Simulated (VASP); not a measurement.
# MgO: single point with PBE+D3(BJ)

MgO, a slab with vacuum:

```
Mg O
1.0
     3.29452    0.00000    0.00000
    -1.64726    2.85314    0.00000
     0.00000    0.00000   17.50000
Mg O
2 2
Direct
  0.33333 0.66667 0.25714
  0.83333 0.00000 0.45249
  0.66667 0.33333 0.25627
  0.50000 0.33333 0.45337
```

The cell was built by a generator and needn't be a form met in nature.

```json
{
  "Program": "VASP 6.6.1",
  "Task": "single point",
  "Functional": "PBE",
  "Dispersion": "D3(BJ)",
  "Potentials or basis": "VASP PAW PBE potentials, release 64 (Mg, O)",
  "Cutoff": "520 eV",
  "k mesh": "9 × 9 × 1",
  "Occupations": "gaussian, width 0.05 eV",
  "Spin": "no spin polarisation",
  "Dipole correction": "yes",
  "Further INCAR settings": "ALGO = Normal; EDIFF = 1e-06; NBANDS = 16"
}
```

| Quantity | Value |
| --- | --- |
| Largest force | 0.074 eV/Å |
| Band gap on the k mesh | 2.77 eV, indirect (least direct gap 3.31 eV) |
| Dispersion energy per atom | -0.120 eV |

Forces on the atoms (eV/Å):
```
Mg  -0.010 -0.027  0.001
Mg   0.010  0.027 -0.001
O    0.072 -0.014  0.000
O   -0.072  0.014  0.000
```

Levels at points of the mesh, in eV from the valence-band top:
```csv
k point,band 5,band 6,band 7,band 8,band 9,band 10,band 11,band 12
"(0.00, 0.00, 0.00)",-0.58,-0.56,-0.55,-0.54,2.77,4.12,5.06,6.19
```

Run time: 110 s on 1 thread of Intel(R) Xeon(R) Platinum 8559C (Emerald Rapids), with other jobs on the host, peak memory 0.36 GiB.

As with any semilocal functional, this PBE gap is likely too small.
